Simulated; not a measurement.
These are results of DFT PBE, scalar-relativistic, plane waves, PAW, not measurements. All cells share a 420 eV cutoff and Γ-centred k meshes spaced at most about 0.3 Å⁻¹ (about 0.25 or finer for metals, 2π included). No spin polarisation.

All energies are static (0 K, no zero-point motion).

Question: Order these relaxed structures of MgZrH4 by energy, lowest first, with the energy over the lowest of them.
1.

```
Mg Zr H
1.0
     3.27167    0.00000    0.00000
     0.00000    3.27167    0.00000
     0.00000    0.00000    5.79115
Mg Zr H
1 1 4
Direct
  0.00000 0.00000 0.00000
  0.50000 0.50000 0.50000
  0.00000 0.00000 0.64476
  0.50000 0.00000 0.00000
  0.00000 0.50000 0.00000
  0.00000 0.00000 0.35524
```

2.

```
Mg Zr H
1.0
     3.34626    0.00000    0.00000
    -1.67313    2.89794    0.00000
     0.00000    0.00000    5.88897
Mg Zr H
1 1 4
Direct
  0.00000 0.00000 0.26249
  0.66667 0.33333 0.72822
  0.00000 0.00000 0.58920
  0.33333 0.66667 0.81321
  0.66667 0.33333 0.37682
  0.00000 0.00000 0.92659
```

3.

```
Mg Zr H
1.0
     2.85486   -2.90809    0.00000
     2.85486    2.90809    0.00000
     0.00000    0.00000    3.45472
Mg Zr H
1 1 4
Direct
  0.50000 0.50000 0.00000
  0.00000 0.00000 0.50000
  0.17461 0.17461 0.00000
  0.82539 0.82539 0.00000
  0.50000 0.00000 0.50000
  0.00000 0.50000 0.50000
```

Answer: 3 (0 meV/atom), 2 (30 meV/atom), 1 (518 meV/atom). Forms: cell 3 Cmmm; cell 2 P3m1; cell 1 P4/mmm. Counting H atoms around Mg and Zr (those within 1.25 times the shortest such distance or 1.15 times the sum of covalent radii): cell 3 has Mg 2, Zr 8; cell 2 has Mg 5, Zr 10; cell 1 has Mg 4, Zr 8. All come from invented guesses. The lowest form computed isn't among them: it has space group P4/mmm (No. 123), 8.9 Å³/atom and lies 149 meV/atom below the best shown.

For metals, differences of a few meV/atom aren't resolved. With hydrogen, zero-point motion can shift such differences by 10 meV/atom or more. Cells relaxed within their symmetry can be saddle points. Some structure types and database cells were kept out of the candidates from the start, so a known form may be missing.
